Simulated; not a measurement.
Understanding WC-type LaP from first principles

Computed with an electronic-structure code (plane waves, PAW, 500 eV cutoff): r²SCAN, scalar-relativistic, no spin polarisation, Γ-centred 10×10×10 mesh, 0.05 eV Gaussian smearing; PAW files: the program's generated set soft_2.

This is a trial structure; measured cells of the compound in the Crystallography Open Database are in space group Fm-3m (rock salt).

The relaxed structure (symmetry read at 0.01 Å). The structure is hexagonal, space group P-6m2 (No. 187). Conventional cell: a = 4.135 Å, b = 4.135 Å, c = 3.782 Å, α = 90.00°, β = 90.00°, γ = 120.00°. Around La (site symmetry -6m2) lie 6 P at 3.05 Å. P (site symmetry -6m2) is surrounded by 6 La at 3.05 Å. (Neighbours are counted to 15 % beyond the shortest distance.)

Results at this level of theory:

* Volume: 28.01 Å³/atom
* Band gap: 0.01 eV (close to the smearing width)
* Smallest direct gap: 0.01 eV
* Bader charges: La 1.67; P -1.67 e
* f electrons (orthogonalised atomic orbitals): La 0.20
* Formation energy from the elements (0 K, uncorrected): -1.53 eV/atom
* Bulk modulus (Birch–Murnaghan): 68 GPa
* Pressure derivative B0′: 3.9

Should it be a metal or an insulator?

Formal charges La³⁺, P³⁻ balance and leave closed shells on every ion, so a gap is expected, but the run's is only 0.01 eV, under the smearing width; semilocal functionals make gaps too small.

How ionic is it?

Bader charges against formal ones: La +1.67 (+3), P −1.67 (−3). The cations give up 56 % of the formal charge; Bader charges stay under formal ones because the anions' density reaches into the cations' basins, the more so the higher the formal charge and the softer the anion.

How stiff is it, in energy terms?

B0·V0 = 68.0 GPa × 28.03 Å³ = 11.89 eV/atom sets the scale: near the minimum ΔE ≈ ½ B0 V0 x², with x = V/V0 − 1, and a pressure of 0.7 GPa squeezes the volume by about 1 %. At the ends of the curve: x = −4.1 % predicts 9.8 meV/atom and the run gives 10.5; x = +6.9 % predicts 28.5 meV/atom and the run gives 25.5. Compression costs more and expansion less than the parabola says, since the crystal stiffens as it shrinks; B0′ measures that.

No spin–orbit coupling, a notable omission for heavy elements.

Wall-clock times with 2 atoms in the input, where recorded: r2SCAN fixed-volume relaxation (5 runs), 28 to 36 s each; r2SCAN single point, 31 s. They ran on 2 threads of Arm Neoverse V2. Launch command: `dft run input.yaml --threads 2 --pin off --max-ram 2662MiB --backend cpu --events-out ev --progress --plain --runs-dir out`. Each time covers all that its run computed. The hosts were shared, and the program was a development build.
